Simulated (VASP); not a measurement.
Ag2O:

```
CELL_PARAMETERS angstrom
0.00000 2.85147 2.85147
2.85147 0.00000 2.85147
2.85147 2.85147 0.00000
ATOMIC_POSITIONS crystal
O 0.00000 0.00000 0.00000
Ag 0.25000 0.25000 0.25000
Ag 0.75000 0.75000 0.75000
```

The cell was built by a generator and needn't be a form met in nature.

Program: VASP 6.6.1. Alike in all runs: task single point; no spin polarisation; cell as given; cutoff (eV) 520; smearing fermi-dirac 0.02 eV.

Question: Order these runs on this cell by their pressure, lowest first.
A. level PBE; potentials or basis VASP PAW PBE potentials, release 64 (O, Ag); k mesh 6 × 6 × 6; mesh quality not flagged
B. level LDA; potentials or basis VASP PAW LDA potentials, release 64 (O, Ag); k mesh 6 × 6 × 6; mesh quality not flagged
C. level HSE06; potentials or basis VASP PAW PBE potentials, release 64 (O, Ag); k mesh 4 × 4 × 4; exchange at q = 0 truncated; grid for exact exchange (PRECFOCK) Normal; screening parameter 0.2079 1/A; mesh quality coarse

Answer: B (-7.0 GPa), C (1.9 GPa), A (3.8 GPa).

Caveats: some runs use coarse meshes; the PAW data sets were made with another functional, which shifts forces and pressure a little (some runs).

Wall-clock times with 3 atoms in the input: LDA single point, 25 s; PBE single point, 28 s; HSE06 single point, 23 min. They ran on one MPI rank of Intel Xeon Platinum 8259CL (Skylake/Cascade Lake). Launch command: `mpirun -np 1 vasp_std > vasp.out`. Each time covers all that its run computed. The hosts were shared with other jobs.
